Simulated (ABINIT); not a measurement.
# NbW (P1) in ABINIT: convergence with cutoff

Aim: find how far cutoff must go before the results for NbW settle, at PBEsol. This setting moves, with any that are tied to it; all else stays.

Program: ABINIT 10.8.3 (patched build). These are calculated values, not measurements. Logs are shortened: lines on timing, memory, paths and dates and some standing lists are left out, and cuts for length are marked. The log counts tension as positive stress, the text compression.

### Step 1. The cell of the first run

The typed cell holds 2 atoms: a = 3.789 Å, b = 3.789 Å, c = 3.789 Å, α = 60.00°, β = 60.00°, γ = 60.00°.

The cell was built by a generator and needn't be a form met in nature.

The cell isn't the ideal one: atoms moved at random, drawn with an rms of 0.05 Å.

### Step 2. With cutoff 6.5 Ha

The input, run.abi:

```
# Pseudopotentials
pp_dirpath "./"
pseudos "Nb.GGA_PBE-JTH.xml, W.GGA_PBE-JTH.xml"

# Structure
acell 3.7891589662 3.7891589662 3.7891589662 Angstrom
rprim
     0.0000000000     0.7071067812     0.7071067812
     0.7071067812     0.0000000000     0.7071067812
     0.7071067812     0.7071067812     0.0000000000
ntypat 2
znucl 41 74
natom 2
typat 1 2
xred
    -0.0053470000    -0.0054570000     0.0010800000
     0.5007540000     0.5014310000     0.4983810000
chkprim 0
chksymtnons 0
tolsym 1.0e-6

# Plane-wave basis
ecut 6.5
pawecutdg 47.6
pawxcdev 0

# k points
kptopt 1
ngkpt 6 6 6
nshiftk 1
shiftk 0.0 0.0 0.0

# Exchange and correlation
ixc -116133

# Bands and occupations
nband 18
occopt 6
tsmear 0.1 eV

# SCF cycle
nstep 100
tolvrs 1.0e-9

# Output
iomode 3
prtwf 0
prtden 0
prteig 0
prtebands 0
```

Potentials or basis: JTH PAW PBE v2.0.

Launch:

```bash
$ abinit run.abi > log 2>&1
```

run.abo:

```text
.Version 10.8.3 of ABINIT
 Symmetries : space group P1 (#  1); Bravais aP (primitive triclinic)
================================================================================
 Values of the parameters that define the memory need of the present run
     intxc =       0    ionmov =       0      iscf =      17    lmnmax =      18
     lnmax =       6     mgfft =      18  mpssoang =       3    mqgrid =    3001
     natom =       2  nloc_mem =       2    nspden =       1   nspinor =       1
    nsppol =       1      nsym =       1    n1xccc =       1    ntypat =       2
    occopt =       6   xclevel =       2
       mpw =         212          nfft =        5832          nkpt =         112
 PAW method is used; the additional fine FFT grid is defined by:
   mgfftf=        48    nfftf =    110592
================================================================================
================================================================================

--------------------------------------------------------------------------------
------------- Echo of variables that govern the present computation ------------
--------------------------------------------------------------------------------
 -outvars: echo values of preprocessed input variables --------
            acell      7.1604726936E+00  7.1604726936E+00  7.1604726936E+00 Bohr
              amu      9.29063800E+01  1.83850000E+02
          chkprim           0
      chksymtnons           0
             ecut      6.50000000E+00 Hartree
                       outvar_i_n : Printing only first  50 k-points.
              ixc     -116133
                       outvar_i_n : Printing only first  50 k-points.
         kptrlatt        6    0    0      0    6    0      0    0    6
          kptrlen      4.29628362E+01
            natom           2
            nband          18
            ngfft          18      18      18
          ngfftdg          48      48      48
             nkpt         112
            nstep         100
             nsym           1
           ntypat           2
                       prtocc : prtvol=0, do not print more k-points.
           occopt           6
        pawecutdg      4.76000000E+01 Hartree
         pawxcdev           0
           prtden           0
        prtebands           0
           prteig           0
            prtwf           0
            rprim      0.0000000000E+00  7.0710678120E-01  7.0710678120E-01
                       7.0710678120E-01  0.0000000000E+00  7.0710678120E-01
                       7.0710678120E-01  7.0710678120E-01  0.0000000000E+00
          spgroup           1
           tolsym      1.00000000E-06
           tolvrs      1.00000000E-09
           tsmear      3.67493222E-03 Hartree
            typat      1  2
           useylm           1
                       outvars : Printing only first  50 k-points.
           xangst     -1.1727471180E-02 -1.1432743780E-02 -2.8947589360E-02
                       2.6788362841E+00  2.6770223709E+00  2.6851943579E+00
            xcart     -2.2161708680E-02 -2.1604754612E-02 -5.4703015897E-02
                       5.0622669131E+00  5.0588391140E+00  5.0742819313E+00
             xred     -5.3470000000E-03 -5.4570000000E-03  1.0800000000E-03
                       5.0075400000E-01  5.0143100000E-01  4.9838100000E-01
            znucl       41.00000   74.00000
[... 123 lines left out ...]
 rms dE/dt=  5.5831E-02; max dE/dt=  6.6639E-02; dE/dt below (all hartree)
    1      -0.063591743962     -0.066645714946     -0.029435406030
    2       0.063587777268      0.066639488580      0.029439345098

 cartesian coordinates (angstrom) at end:
    1     -0.01172747118020    -0.01143274378019    -0.02894758936048
    2      2.67883628412479     2.67702237094476     2.68519435794490

 cartesian forces (hartree/bohr) at end:
    1      0.00320845474056     0.00260550999941     0.00995364715906
    2     -0.00320845474056    -0.00260550999941    -0.00995364715906
 frms,max,avg= 6.2224849E-03 9.9536472E-03  -8.292E-08 -3.061E-07  6.978E-07 h/b

 cartesian forces (eV/Angstrom) at end:
    1      0.16498537627552     0.13398071109058     0.51183711619577
    2     -0.16498537627552    -0.13398071109058    -0.51183711619577
 frms,max,avg= 3.1997304E-01 5.1183712E-01  -4.264E-06 -1.574E-05  3.588E-05 e/A
 length scales=  7.160472693646  7.160472693646  7.160472693646 bohr
              =  3.789158966200  3.789158966200  3.789158966200 angstroms
 Fermi (or HOMO) energy (hartree) =   0.36438   Average Vxc (hartree)=  -0.44808
 Eigenvalues (hartree) for nkpt= 112  k points:
 kpt#   1, nband= 18, wtk=  0.00463, kpt=  0.0000  0.0000  0.0000 (reduced coord)
  -2.33730   -1.64115   -1.01975   -1.01973   -1.01972   -0.75029   -0.75027   -0.75023
   0.11034    0.24076    0.24086    0.25544    0.25547    0.25560    0.55053    0.55141
   0.55150    0.64506
      occupation numbers for kpt#   1
   2.00000    2.00000    2.00000    2.00000    2.00000    2.00000    2.00000    2.00000
   2.00000    2.00000    2.00000    2.00000    2.00000    2.00000    0.00000    0.00000
   0.00000    0.00000
 prteigrs : prtvol=0 or 1, do not print more k-points.

--- !EnergyTerms
iteration_state     : {dtset: 1, }
comment             : Components of total free energy in Hartree
kinetic             :  2.00605996916731E+01
hartree             :  2.23700112019455E+01
xc                  : -1.41204904610286E+01
Ewald energy        : -1.02207047276301E+02
psp_core            :  6.52444826211129E+00
local_psp           : -7.67197981191853E+01
PAW spherical_terms :  1.76595661409603E+01
internal            : -1.26432710559825E+02
'-kT*entropy'       : -1.44495790577789E-04
total_energy        : -1.26432855055615E+02
total_energy_eV     : -3.44041325310048E+03
...

--- !EnergyTermsDC
iteration_state     : {dtset: 1, }
comment             : '"Double-counting" decomposition of free energy'
band_energy         : -1.55427756708156E+01
Ewald energy        : -1.02207047276301E+02
psp_core            :  6.52444826211129E+00
xc_dc               : -2.45261712346193E+01
PAW spherical_terms :  9.31884303362923E+00
internal            : -1.26432702885995E+02
'-kT*entropy'       : -1.44495790577789E-04
total_energy_dc     : -1.26432847381786E+02
total_energy_dc_eV  : -3.44041304428494E+03
...

--- !EnergyTermsWithPAWCore
iteration_state     : {dtset: 1, }
comment             : 'Components of total free energy, including PAW core contributions'
Total energy        : -1.99559705396423E+04
Total energy DC     : -1.99559705319685E+04
Total energy (eV)   : -5.43029622267625E+05
Total energy DC (eV): -5.43029622058810E+05
...

 Cartesian components of stress tensor (hartree/bohr^3)
  sigma(1 1)=  1.84850229E-03  sigma(3 2)=  4.10603579E-07
  sigma(2 2)=  1.84880997E-03  sigma(3 1)=  5.02749289E-07
  sigma(3 3)=  1.84077871E-03  sigma(2 1)=  1.47530422E-07

-Cartesian components of stress tensor (GPa)         [Pressure= -5.4312E+01 GPa]
- sigma(1 1)=  5.43848149E+01  sigma(3 2)=  1.20803744E-02
- sigma(2 2)=  5.43938672E+01  sigma(3 1)=  1.47913947E-02
- sigma(3 3)=  5.41575796E+01  sigma(2 1)=  4.34049487E-03

== END DATASET(S) ==============================================================
================================================================================

 -outvars: echo values of variables after computation  --------
            acell      7.1604726936E+00  7.1604726936E+00  7.1604726936E+00 Bohr
           etotal     -1.2643284738E+02
            fcart      3.2084547406E-03  2.6055099994E-03  9.9536471591E-03
                      -3.2084547406E-03 -2.6055099994E-03 -9.9536471591E-03
            rprim      0.0000000000E+00  7.0710678120E-01  7.0710678120E-01
                       7.0710678120E-01  0.0000000000E+00  7.0710678120E-01
                       7.0710678120E-01  7.0710678120E-01  0.0000000000E+00
           strten      1.8485022881E-03  1.8488099688E-03  1.8407787143E-03
                       4.1060357918E-07  5.0274928869E-07  1.4753042200E-07
           xangst     -1.1727471180E-02 -1.1432743780E-02 -2.8947589360E-02
                       2.6788362841E+00  2.6770223709E+00  2.6851943579E+00
             xred     -5.3470000000E-03 -5.4570000000E-03  1.0800000000E-03
                       5.0075400000E-01  5.0143100000E-01  4.9838100000E-01
 Calculation completed.
```

Run time: 22 s. Hardware: 1 thread of Arm Neoverse V1, shared host; peak memory 0.12 GiB.

What came out:

* Free energy: -3440.4130 eV
* Largest force: 0.554 eV/Å
* Band gap on the k mesh: none (metal or under the smearing width)
* Valence electrons inside the program's atomic spheres: Nb 10.27; W 11.73

### Step 3. With cutoff 8 Ha

run.abi: that of step 2 with these lines changed.

```diff
@@ -22,3 +22,3 @@
 # Plane-wave basis
-ecut 6.5
+ecut 8.0
 pawecutdg 47.6
```

Potentials or basis: JTH PAW PBE v2.0.

Launch:

```bash
$ abinit run.abi > log 2>&1
```

It took 26 s on 1 thread of Arm Neoverse V1, shared host; peak memory 0.13 GiB.

Results (log left out):

- Free energy: -3442.1760 eV
- Largest force: 0.562 eV/Å
- Band gap on the k mesh: none (metal or under the smearing width)
- Valence electrons inside the program's atomic spheres: Nb 10.23; W 11.73

### Step 4. With cutoff 9.5 Ha

run.abi: that of step 3 with these lines changed.

```diff
@@ -22,3 +22,3 @@
 # Plane-wave basis
-ecut 8.0
+ecut 9.5
 pawecutdg 47.6
```

Launch:

```bash
$ abinit run.abi > log 2>&1
```

It took 28 s on 1 thread of Arm Neoverse V1, shared host; peak memory 0.13 GiB.

The run converged. Its results:

* Free energy: -3442.4817 eV
* Largest force: 0.555 eV/Å
* Band gap on the k mesh: none (metal or under the smearing width)
* Valence electrons inside the program's atomic spheres: Nb 10.24; W 11.74

### Step 5. With cutoff 11 Ha

run.abi: that of step 4 with these lines changed.

```diff
@@ -22,3 +22,3 @@
 # Plane-wave basis
-ecut 9.5
+ecut 11.0
 pawecutdg 47.6
```

Launch:

```bash
$ abinit run.abi > log 2>&1
```

Run time: 40 s. Hardware: 1 thread of Arm Neoverse V1, shared host; peak memory 0.14 GiB.

Results (log left out):

- Free energy: -3442.6690 eV
- Largest force: 0.537 eV/Å
- Band gap on the k mesh: none (metal or under the smearing width)
- Valence electrons inside the program's atomic spheres: Nb 10.24; W 11.74

### Step 6. With cutoff 13.5 Ha

run.abi: that of step 5 with these lines changed.

```diff
@@ -22,3 +22,3 @@
 # Plane-wave basis
-ecut 11.0
+ecut 13.5
 pawecutdg 47.6
```

Potentials or basis: JTH PAW PBE v2.0.

Launch:

```bash
$ abinit run.abi > log 2>&1
```

Wall time 48 s (1 thread of Arm Neoverse V1, shared host); peak memory 0.15 GiB.

Results (log left out):

* Free energy: -3442.9539 eV
* Largest force: 0.542 eV/Å
* Band gap on the k mesh: none (metal or under the smearing width)
* Valence electrons inside the program's atomic spheres: Nb 10.24; W 11.74

### Step 7. With cutoff 16 Ha

run.abi: that of step 6 with these lines changed.

```diff
@@ -22,3 +22,3 @@
 # Plane-wave basis
-ecut 13.5
+ecut 16.0
 pawecutdg 47.6
```

Launch:

```bash
$ abinit run.abi > log 2>&1
```

Wall time 63 s (1 thread of Arm Neoverse V1, shared host); peak memory 0.16 GiB.

It converged, with:

| Item | Value |
| --- | --- |
| Free energy | -3443.0636 eV |
| Pressure | -6.5 GPa |
| Largest force | 0.542 eV/Å |
| Band gap on the k mesh | none (metal or under the smearing width) |
| Valence electrons inside the program's atomic spheres | Nb 10.24; W 11.74 |

### Step 8. With cutoff 18.5 Ha

run.abi: that of step 7 with these lines changed.

```diff
@@ -22,3 +22,3 @@
 # Plane-wave basis
-ecut 16.0
+ecut 18.5
 pawecutdg 47.6
```

Launch:

```bash
$ abinit run.abi > log 2>&1
```

Run time: 81 s. Hardware: 1 thread of Arm Neoverse V1, shared host; peak memory 0.17 GiB.

It converged, with:

```yaml
Free_energy: -3443.0776 eV
Pressure: -6.1 GPa
Largest_force: 0.542 eV/Å
Band_gap_on_the_k_mesh: none (metal or under the smearing width)
Valence_electrons_inside_the_program's_atomic_spheres: Nb 10.24; W 11.74
```

### Step 9. With cutoff 21.5 Ha

run.abi: that of step 8 with these lines changed.

```diff
@@ -22,3 +22,3 @@
 # Plane-wave basis
-ecut 18.5
+ecut 21.5
 pawecutdg 47.6
```

Potentials or basis: JTH PAW PBE v2.0.

Launch:

```bash
$ abinit run.abi > log 2>&1
```

Wall time 95 s (1 thread of Arm Neoverse V1, shared host); peak memory 0.19 GiB.

The run converged. Its results:

```yaml
Free_energy: -3443.1007 eV
Pressure: -6.4 GPa
Largest_force: 0.544 eV/Å
Band_gap_on_the_k_mesh: none (metal or under the smearing width)
Valence_electrons_inside_the_program's_atomic_spheres: Nb 10.24; W 11.74
```

### Step 10. With cutoff 25.5 Ha

run.abi: that of step 9 with these lines changed.

```diff
@@ -22,3 +22,3 @@
 # Plane-wave basis
-ecut 21.5
+ecut 25.5
 pawecutdg 47.6
```

Launch:

```bash
$ abinit run.abi > log 2>&1
```

Run time: 2.4 min. Hardware: 1 thread of Arm Neoverse V1, shared host; peak memory 0.21 GiB.

The run converged. Its results:

```yaml
Free_energy: -3443.1225 eV
Pressure: -6.0 GPa
Largest_force: 0.543 eV/Å
Band_gap_on_the_k_mesh: none (metal or under the smearing width)
Valence_electrons_inside_the_program's_atomic_spheres: Nb 10.24; W 11.74
```

### Step 11. The series at a glance

| cutoff | energy less the tightest run (meV/atom) | largest force (eV/Å) | SCF cycles | CPU time (s) | peak memory (GiB) |
| --- | --- | --- | --- | --- | --- |
| 6.5 Ha | 1354.73 | 0.554 | 11 | 22 | 0.12 |
| 8 Ha | 473.24 | 0.562 | 11 | 26 | 0.13 |
| 9.5 Ha | 320.38 | 0.555 | 11 | 28 | 0.13 |
| 11 Ha | 226.74 | 0.537 | 11 | 40 | 0.14 |
| 13.5 Ha | 84.33 | 0.542 | 12 | 48 | 0.15 |
| 16 Ha | 29.47 | 0.542 | 12 | 63 | 0.16 |
| 18.5 Ha | 22.43 | 0.542 | 12 | 81 | 0.17 |
| 21.5 Ha | 10.92 | 0.544 | 13 | 95 | 0.19 |
| 25.5 Ha | 0.00 | 0.543 | 13 | 140 | 0.21 |

Against the tightest run, the largest force stays within 0.005 eV/Å from 13.5 Ha on. Not settled before the last step: the energy (to 1 meV/atom). The tightest run that finished is the yardstick and may itself not be fully converged.

Caveats: the PAW data sets were made with another functional, which shifts forces and pressure a little.
